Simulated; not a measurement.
**Calculated ³⁹K NMR of the central transition for KHO**

Cell: a structure deposited in the COD, its atoms then relaxed with PBE in this cell.

Space group P2_1/c (No. 14); a = 5.9030, b = 3.9420, c = 7.9219 Å, β = 113.95°.

| site | Wyckoff | site symmetry | x | y | z |
| --- | --- | --- | --- | --- | --- |
| K | 4e | 1 | 0.2846 | 0.7452 | 0.0642 |
| H | 4e | 1 | 0.9269 | 0.8768 | 0.2335 |
| O | 4e | 1 | 0.7877 | 0.7250 | 0.2165 |

One atom of each set is listed.

All values are calculated (DFT, r2SCAN, plane waves and PAW, scalar-relativistic, 500 eV cutoff, Γ-centred 4×6×3 k-points, Fermi–Dirac smearing 0.02 eV), not measured.

³⁹K has I = 3/2 and Q = 60.30 mb (Pyykkö 2018); at 14.1 T its Larmor frequency is ν₀ = 28.0 MHz. Only the quadrupole interaction is simulated: positions count from each site's isotropic chemical shift, and J coupling is left out, as are shift anisotropy and dipolar coupling, which fast spinning averages.

Simulated pattern of one K site (fast magic-angle spinning, Gaussian broadening 0.4 kHz):

offset (kHz), height and a bar:
```
   -13.74          0 
   -13.13          4 #
   -12.52          8 ###
   -11.91          9 ###
   -11.30          9 ###
   -10.68         16 #####
   -10.07         28 ########
    -9.46         30 #########
    -8.85         34 ##########
    -8.24         39 ############
    -7.62         55 ################
    -7.01        100 ##############################
    -6.40         75 #######################
    -5.79         69 #####################
    -5.18         71 #####################
    -4.56         86 ##########################
    -3.95         84 #########################
    -3.34         62 ###################
    -2.73         53 ################
    -2.12         47 ##############
    -1.50         43 #############
    -0.89         39 ############
    -0.28         14 ####
     0.33          0
```

Task: Which |C_Q| and η does the pattern imply?

Result: The pattern spans 12.8 kHz before broadening and its centre of gravity is at -5.51 kHz, which fixes P_Q; the places of the horns and steps fix η. That gives P_Q = 2.49 MHz, |C_Q| = 2.37 MHz and η = 0.54. The sign of C_Q can't be read from the pattern.

The largest force is 0.4 eV/Å, so the atoms aren't at the calculated equilibrium and relaxing them would move these values.

Hardware: 1 thread of Intel Xeon 6975P-C (Granite Rapids) (x86_64; 16 cores open to the job, memory cap 2.5 GiB, no GPU), a shared host with a load of 0.2 a core. Wall time 17 s, CPU time 17 s, peak memory 0.85 GiB.
